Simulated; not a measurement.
K2Te (antifluorite) (r2SCAN geometry), in the program:

```cif
data_structure
_symmetry_space_group_name_H-M 'P 1'
_symmetry_Int_Tables_number 1
_cell_length_a 5.7854
_cell_length_b 5.7854
_cell_length_c 5.7854
_cell_angle_alpha 60.000
_cell_angle_beta 60.000
_cell_angle_gamma 60.000
_cell_volume 136.92
loop_
_atom_site_label
_atom_site_type_symbol
_atom_site_fract_x
_atom_site_fract_y
_atom_site_fract_z
_atom_site_occupancy
Te1 Te 0.00000 0.00000 0.00000 1
K1 K 0.25000 0.25000 0.25000 1
K2 K 0.75000 0.75000 0.75000 1
```

G0W0@PBE with 515 empty bands, a screening cutoff of 140 eV and a 4×4×4 mesh (PAW, contour deformation) gives 3.585 eV over the mesh points, from a PBE gap of 2.182 eV; it sums over 532 bands with 531 plane waves in the screening and a wave cutoff of 420 eV. No extrapolation in bands, cutoff or mesh was made for G0W0. (Simulation; spin polarisation is off.)

**Question.** Another run gave a Kohn-Sham gap of 2.182 eV and a G0W0 gap of 3.614 eV, summing over 963 bands with 941 plane waves in the screening and a wave cutoff of 420 eV. What was changed?

**Answer.** Empty bands 946, screening cutoff 210 eV. The counts of bands and plane waves show it.

**Question.** Estimate the gap with empty bands 222, screening cutoff 80 eV.

**Answer.** 3.487 eV (-0.098 eV), from a Kohn-Sham gap of 2.182 eV.

Spin-orbit coupling is left out, which matters wherever the heavy atoms make up the band edges.

Timing: 3 timed runs behind this (inputs of 3 atoms) needed 45 s to 20 min of wall time each, on 2 threads of Intel Xeon Platinum 8175M (Skylake/Cascade Lake). Launch command: `dft run input.yaml --threads 2 --pin off --max-ram 3686MiB --backend cpu --events-out ev --progress --plain --runs-dir out`. The hosts were shared, so the times are rough. The program was a development build.
